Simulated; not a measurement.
All numbers below come from DFT PBE, scalar-relativistic, plane waves, PAW. All cells share a 420 eV cutoff and Γ-centred k meshes spaced at most about 0.3 Å⁻¹ (about 0.25 or finer for metals, 2π included). No spin polarisation.

Each guess is relaxed in cell and atoms at zero pressure, on a coarse mesh first where it starts far from rest and then on a converged one. The steps can't lower the symmetry of the start, but it can rise. Energies are static (0 K, no zero-point motion).

Two unrelaxed guesses for La4TaO:

A.

Space group Cmmm (No. 65). a = 5.295 Å, b = 6.605 Å, c = 10.322 Å, α = 90.00°, β = 90.00°, γ = 90.00°
| atom | site | symmetry | x | y | z |
| --- | --- | --- | --- | --- | --- |
| La | 4l | mm2 | 0.5000 | 0.0000 | 0.2973 |
| La | 4j | m2m | 0.5000 | 0.7140 | 0.5000 |
| Ta | 2b | mmm | 0.5000 | 0.0000 | 0.0000 |
| O | 2a | mmm | 0.0000 | 0.0000 | 0.0000 |

B.

Space group F-43m (No. 216). a = 8.364 Å, b = 8.364 Å, c = 8.364 Å, α = 90.00°, β = 90.00°, γ = 90.00°
| atom | site | symmetry | x | y | z |
| --- | --- | --- | --- | --- | --- |
| La | 16e | .3m | 0.1250 | 0.3750 | 0.1250 |
| Ta | 4d | -43m | 0.2500 | 0.2500 | 0.7500 |
| O | 4a | -43m | 0.0000 | 0.0000 | 0.0000 |

Question: Do they relax into the same structure? If not, which is lower?

Answer: No. A ends lower, by 49 meV/atom. A: Cmmm at 30.1 Å³/atom → Cmmm at 30.5 Å³/atom; B: F-43m at 24.4 Å³/atom → F-43m at 28.1 Å³/atom. Counting La or Ta atoms around O (for each partner element, those within 1.25 times its shortest distance or 1.15 times the sum of covalent radii, where it is the nearest in units of that sum or under 1.3; a plus sign parts groups by distance over the sum of covalent radii; the shortest distance is added where it exceeds 1.18 times the sum of covalent radii), the end of A has O 2+2 and the end of B has O 12 from 3.6 Å. End of A. Conventional cell: a = 5.189 Å, b = 6.089 Å, c = 11.567 Å. La on a site of symmetry mm2 is surrounded by 1 Ta at 2.75 Å, 2 La at 3.44 Å, 2 O at 3.78 Å, 4 La at 4.00 Å, 2 O at 4.10 Å and 4 La at 4.25 Å; around Ta lie 2 O at 2.59 Å, 2 La at 2.75 Å and 2 O at 3.04 Å; O has 2 Ta at 2.59 Å and 2 Ta at 3.04 Å; 1 more site not described. End of B. Conventional cell: a = 8.769 Å. La has 6 La at 3.06–3.14 Å, 3 Ta at 3.63 Å and 3 O at 3.64 Å; Ta is surrounded by 12 La at 3.63 Å and 4 O at 3.80 Å; O is surrounded by 12 La at 3.64 Å and 4 Ta at 3.80 Å.

Ends held by symmetry can be saddle points. Neither end is the lowest form computed: that has space group P-3m1 (No. 164) and lies 1.20 eV/atom below the better end. Even the lowest of the cells shown lies +0.88 eV/atom against the elements. Spin–orbit coupling, which can matter for Ta, is left out. A magnetic state wasn't ruled out in cells without spin, among them Cmmm, F-43m. Some types were kept out of the candidates beforehand, so the set may lack a known form.
